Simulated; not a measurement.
All numbers below come from an electronic-structure code, DFT PBE, scalar-relativistic, plane waves, PAW, and for the lanthanide a 4f-in-core norm-conserving potential. Several structures of Ba4Er were relaxed, and the powder pattern of one of them was computed from 10° to 70° in 2θ (λ = 1.5406 Å; lines under 1 % are left out).

Cu Kα1 powder pattern (kinematic, no thermal factors).
```tsv
2θ (°)	relative intensity
10.18	23
14.42	17
20.45	35
21.80	15
22.89	16
24.11	14
26.23	8
29.07	54
30.06	100
30.88	6
31.82	7
32.60	5
36.63	15
39.56	6
41.58	20
42.93	2
43.64	10
44.23	1
44.44	9
45.71	1
46.77	7
46.96	2
47.43	7
48.64	4
49.38	6
49.84	1
50.56	4
52.16	41
52.68	3
53.81	1
53.98	19
55.09	3
56.19	2
57.10	3
57.67	4
58.74	2
60.27	6
62.48	12
64.34	1
64.88	2
66.48	5
66.86	2
68.29	9
68.81	9
```

**Question.** Which structure gives it?
A.

Space group I4/mmm (No. 139). a = 11.302 Å, b = 11.302 Å, c = 4.452 Å, α = 90.00°, β = 90.00°, γ = 90.00°
| atom | site | symmetry | x | y | z |
| --- | --- | --- | --- | --- | --- |
| Ba | 8i | m2m. | 0.2289 | 0.5000 | 0.5000 |
| Er | 2b | 4/mmm | 0.0000 | 0.0000 | 0.5000 |

B.

Space group Pm-3m (No. 221). a = 6.752 Å, b = 6.752 Å, c = 6.752 Å, α = 90.00°, β = 90.00°, γ = 90.00°
```csv
atom,site,symmetry,x,y,z
Ba,3c,4/mm.m,0.0000,0.5000,0.5000
Ba,1a,m-3m,0.0000,0.0000,0.0000
Er,1b,m-3m,0.5000,0.5000,0.5000
```

C.

Space group P4/mmm (No. 123). a = 8.680 Å, b = 8.680 Å, c = 4.074 Å, α = 90.00°, β = 90.00°, γ = 90.00°
```json
{"atom": "Ba", "site": "4j", "symmetry": "m.2m", "x": "0.7590", "y": "0.7590", "z": "0.0000"}
{"atom": "Er", "site": "1d", "symmetry": "4/mmm", "x": "0.5000", "y": "0.5000", "z": "0.5000"}
```

**Answer.** C. Its strongest line, at 2θ = 30.06°, has d = λ/(2 sin θ) = 2.970 Å and is the (2 0 1) reflection of the conventional P4/mmm cell with a = 8.680 Å, c = 4.074 Å. The others have their strongest lines at 26.7° (A); 26.4° (B).

The cells needn't be stable.

The lanthanide is trivalent by construction, without f bands, f moments or other valences.
